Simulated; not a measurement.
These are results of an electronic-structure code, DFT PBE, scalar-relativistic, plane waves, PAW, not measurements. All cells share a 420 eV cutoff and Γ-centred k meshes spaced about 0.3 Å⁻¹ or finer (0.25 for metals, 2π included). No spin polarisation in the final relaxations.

Temperature and zero-point effects are left out. All come from trial cells, and lower structures may exist.

Question: These unrelaxed guesses for Mo5Rh are each relaxed within their symmetry. Order them by the energy at which they end, lowest first.
A.

```xyz
6
Lattice="3.2000 0.0000 0.0000 0.0000 3.2000 0.0000 0.0000 0.0000 9.6000" Properties=species:S:1:pos:R:3 pbc="T T T"
Mo    0.0000    0.0000    3.2000
Mo    1.6000    1.6000    1.6000
Mo    1.6000    1.6000    4.8000
Mo    0.0000    0.0000    6.4000
Mo    1.6000    1.6000    8.0000
Rh    0.0000    0.0000    0.0000
```

B.

```xyz
12
Lattice="3.2000 0.0000 0.0000 0.0000 3.2000 0.0000 0.0000 0.0000 19.2000" Properties=species:S:1:pos:R:3 pbc="T T T"
Mo    0.0000    1.6000    2.4000
Mo    1.6000    0.0000    3.9999
Mo    1.6000    0.0000   16.8000
Mo    0.0000    1.6000   15.2001
Mo    1.6000    0.0000   13.5999
Mo    0.0000    1.6000   12.0000
Mo    1.6000    0.0000   10.4001
Mo    0.0000    1.6000    5.6001
Mo    1.6000    0.0000    7.2000
Mo    0.0000    1.6000    8.7999
Rh    1.6000    0.0000    0.8001
Rh    0.0000    1.6000   18.3999
```

Answer: B (ends in P4/nmm, 0 meV/atom), A (ends in P4/mmm, 95 meV/atom).

With atoms moved at random, P4/nmm came back. Without a clear test, and held by symmetry: P4/mmm. Some candidate types were left out of the draw beforehand, so a known form may be missing.

Timing: 4 of the runs behind this (PBE cell relaxation; inputs of 6 to 12 atoms) took 26 s to 4.7 min of wall time each, on one thread of Intel Xeon Platinum 8259CL (Skylake/Cascade Lake). Launch command: `dft run input.yaml --threads 1 --pin off --max-ram 2560MiB --backend cpu --events-out ev --progress --plain --runs-dir out`. The hosts were shared with other jobs. The program was a development build.
